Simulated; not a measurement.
Theory: DFT PBE, scalar-relativistic, plane waves, PAW. The screen uses 420 eV, coarse Γ-centred meshes (up to 0.6 Å⁻¹ on the start cell), Gaussian smearing of 0.15 eV, tolerances of 0.08 eV/Å and 0.8 GPa and 16 steps at most, with the symmetry of each start kept. No spin polarisation. Energies are free energies per atom, good to about 0.1 eV/atom between metallic cells, end volumes are rough, and groups of ends are read at 0.1 Å.

Two trial cells of Ba2In2SbH3, not yet relaxed:

A.

```cif
data_structure
_symmetry_space_group_name_H-M 'P3m1'
_symmetry_Int_Tables_number 156
_cell_length_a 6.0653
_cell_length_b 6.0653
_cell_length_c 6.8156
_cell_angle_alpha 90.000
_cell_angle_beta 90.000
_cell_angle_gamma 120.000
_cell_volume 217.14
loop_
_atom_site_label
_atom_site_type_symbol
_atom_site_symmetry_multiplicity
_atom_site_Wyckoff_symbol
_atom_site_fract_x
_atom_site_fract_y
_atom_site_fract_z
_atom_site_occupancy
Ba1 Ba 1 c 0.66667 0.33333 0.16333 1
Ba2 Ba 1 b 0.33333 0.66667 0.02822 1
In1 In 1 a 0.00000 0.00000 0.50735 1
In2 In 1 c 0.66667 0.33333 0.50563 1
Sb1 Sb 1 b 0.33333 0.66667 0.58298 1
H1 H 3 d 0.54664 0.45336 0.67850 1
```

B.

```cif
data_structure
_symmetry_space_group_name_H-M 'P6/mmm'
_symmetry_Int_Tables_number 191
_cell_length_a 5.3760
_cell_length_b 5.3760
_cell_length_c 8.0330
_cell_angle_alpha 90.000
_cell_angle_beta 90.000
_cell_angle_gamma 120.000
_cell_volume 201.06
loop_
_atom_site_label
_atom_site_type_symbol
_atom_site_symmetry_multiplicity
_atom_site_Wyckoff_symbol
_atom_site_fract_x
_atom_site_fract_y
_atom_site_fract_z
_atom_site_occupancy
Ba1 Ba 2 d 0.33333 0.66667 0.50000 1
In1 In 2 e 0.00000 0.00000 0.17714 1
Sb1 Sb 1 b 0.00000 0.00000 0.50000 1
H1 H 1 a 0.00000 0.00000 0.00000 1
H2 H 2 c 0.33333 0.66667 0.00000 1
```

Question: Which is lower as given, and which after relaxing?

Answer: As given, A is lower by 0.21 eV/atom. Relaxed, A is lower by 0.94 eV/atom, so the order holds. A goes from P3m1 at 27.1 Å³/atom to P3m1 at 30.2 Å³/atom and gains 1.29 eV/atom. B goes from P6/mmm at 25.1 Å³/atom to P6/mmm at 37.0 Å³/atom and gains 0.56 eV/atom. The closest pair in A goes from In–H at 1.73 Å to In–H at 1.91 Å. The closest pair in B goes from In–H at 1.42 Å to In–H at 1.83 Å. At the end: counting H or Sb atoms around Ba and In (for each partner element, those within 1.25 times its shortest distance or 1.15 times the sum of covalent radii, where it is the nearest in units of that sum or under 1.3; a slash parts the counts of unlike sites), A has Ba 5/6, In 3 and B has Ba 3, In 2.

Spin–orbit coupling, which can matter for Sb, is left out. With hydrogen, zero-point motion can shift such differences by 10 meV/atom or more.

Time and hardware: of two of the runs behind this (PBE cell relaxation; inputs of 8 atoms), the shorter took 41 s of wall time and the longer 56 s, on one thread of Arm Neoverse V1. Launch command: `dft run input.yaml --threads 1 --pin off --max-ram 2560MiB --backend cpu --events-out ev --progress --plain --runs-dir out`. The hosts were shared, so the times are rough. The program was a development build.
